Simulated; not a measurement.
Relaxed sheet of TaTeSe (a trial structure of the 1T type):

```xyz
3
Lattice="3.5492 0.0000 0.0000 -1.7746 3.0737 0.0000 0.0000 0.0000 32.0000" Properties=species:S:1:pos:R:3 pbc="T T F"
Ta    0.0000    0.0000   16.1012
Se    0.0000    2.0491   17.6995
Te    1.7746    1.0246   14.1993
```

These are results of an electronic-structure code, DFT PBE+D3(BJ), scalar-relativistic, plane waves, PAW, not measurements. Plane waves to 420 eV, a k mesh through Γ of 15×15×1 on the computed 3-atom cell and Gaussian smearing (0.10 eV); no spin polarisation. The sheet is isolated along c (Coulomb cut-off).

Atoms relax at each strain; stress is positive in compression. Unstrained: gap none (metal or semimetal), thickness 3.500 Å.

**Question.** How does it respond to strain along x (y held) of -2, +2, +5 %?

**Answer.**
```json
{"strain (%)": "-2", "ΔE (meV/cell)": "8.6", "σxx (N/m)": "1.26", "σyy (N/m)": "0.25", "gap": "none (metal or semimetal)", "thickness (Å)": "3.537"}
{"strain (%)": "+2", "ΔE (meV/cell)": "9.0", "σxx (N/m)": "-1.35", "σyy (N/m)": "-0.24", "gap": "none (metal or semimetal)", "thickness (Å)": "3.467"}
{"strain (%)": "+5", "ΔE (meV/cell)": "54.8", "σxx (N/m)": "-3.15", "σyy (N/m)": "-0.65", "gap": "none (metal or semimetal)", "thickness (Å)": "3.420"}
```

Spin-orbit coupling is left out, which matters for the bands of heavy elements. Spin polarisation was left out, and a magnetic state may lie lower.

Wall-clock times with 3 atoms in the input, where recorded: PBE+D3(BJ) cell relaxation, 2 min; PBE+D3(BJ) relaxation (3 runs), 2.6 to 4.5 min each. They ran on one thread (processor not recorded). This isn't a like-for-like benchmark. The program was a development build.
